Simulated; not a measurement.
## F started on a N site in zincblende BN, 64 atoms, charge 0

All numbers come from an electronic-structure code (PAW, plane waves, no spin–orbit coupling) at the single k point (¼, ¼, ¼) without its symmetry partners. The atoms were relaxed with PBEsol in a fixed cell; other functionals are single points on those atoms unless said otherwise. The valence top and gap of the host come from its small cell on a dense mesh, with the band extrema sought between the mesh points, lined up by the mean potential, PBEsol gap 4.30 eV, r²SCAN gap 5.01 eV.

Relaxed structure:

```
CELL_PARAMETERS angstrom
7.21159 0.00000 0.00000
0.00000 7.21159 0.00000
0.00000 0.00000 7.21159
ATOMIC_POSITIONS crystal
B 0.99925 0.99957 0.00002
B 0.00082 0.00116 0.50024
B 0.00086 0.49982 0.00163
B 0.99937 0.49974 0.50021
B 0.49949 0.00116 0.00160
B 0.49942 0.99972 0.50018
B 0.49943 0.49972 0.00018
B 0.48697 0.48727 0.48774
B 0.25007 0.25037 0.00006
B 0.24843 0.24876 0.49972
B 0.24912 0.75079 0.00127
B 0.24997 0.75008 0.50003
B 0.75046 0.24939 0.00128
B 0.74972 0.25025 0.50000
B 0.75012 0.75046 0.99975
B 0.77417 0.77452 0.47563
B 0.25007 0.99962 0.25084
B 0.24909 0.00085 0.75123
B 0.24842 0.49930 0.24918
B 0.24992 0.49955 0.75053
B 0.75047 0.00084 0.24985
B 0.75013 0.99932 0.75092
B 0.74973 0.49954 0.25069
B 0.77400 0.47533 0.77480
B 0.99929 0.25038 0.25084
B 0.00051 0.24941 0.75122
B 0.00049 0.75079 0.24988
B 0.99897 0.75046 0.75090
B 0.49896 0.24873 0.24918
B 0.49922 0.25022 0.75051
B 0.49925 0.75007 0.25072
B 0.47493 0.77443 0.77488
N 0.12502 0.12534 0.12582
N 0.12540 0.12576 0.62607
N 0.12542 0.62568 0.12622
N 0.12491 0.62546 0.62588
N 0.62532 0.12574 0.12619
N 0.62512 0.12529 0.62587
N 0.62513 0.62547 0.12575
N 0.37482 0.37517 0.12534
N 0.37365 0.37402 0.62430
N 0.37514 0.87551 0.12668
N 0.37365 0.87694 0.62560
N 0.87520 0.37546 0.12666
N 0.87659 0.37404 0.62561
N 0.87508 0.87542 0.12498
N 0.87614 0.87646 0.62575
N 0.37482 0.12488 0.37562
N 0.37513 0.12622 0.87594
N 0.37368 0.62389 0.37447
N 0.37365 0.62515 0.87736
N 0.87518 0.12623 0.37592
N 0.87509 0.12451 0.87586
N 0.87660 0.62514 0.37446
N 0.87614 0.62534 0.87692
N 0.12455 0.37517 0.37561
N 0.12586 0.37547 0.87597
N 0.12589 0.87552 0.37593
N 0.12418 0.87542 0.87585
N 0.62352 0.37399 0.37440
N 0.62485 0.37402 0.87738
N 0.62484 0.87696 0.37444
N 0.62497 0.87645 0.87689
F 0.60814 0.60828 0.60864
```

Chemical potentials μ are those of reference phases of the elements at zero temperature by the same functional (the usual solids, diamond for C, grey Sn, and the molecules H2, N2, O2, F2, Cl2, Br2 and S8).

```tsv
functional	E(defect) − E(host) − Σ nμ + q·E_VBM (eV)	monopole (eV)	alignment (eV)	formation energy at E_F = VBM (eV)	moment (μB)	wall time, shared host
PBEsol	5.85	0.00	0.00	5.85	0 (no spin)	13 s on NVIDIA H100 (relaxation)
r²SCAN	6.50	0.00	0.00	6.50	0 (no spin)	3.4 s on NVIDIA H100
```

r²SCAN one-electron levels near the gap (the ten most localised at most), from the host's valence top:

| level (eV) | spin | filling | atoms sharing it | element of the atom with most weight |
| --- | --- | --- | --- | --- |
| 4.34 | both | 2.00 | 18.7 | B |

All elements are taken at their own reference at once; growth conditions shift these energies, within the limits that competing phases set.

One k point and a cell of this size can leave errors of several tenths of an eV in such numbers.
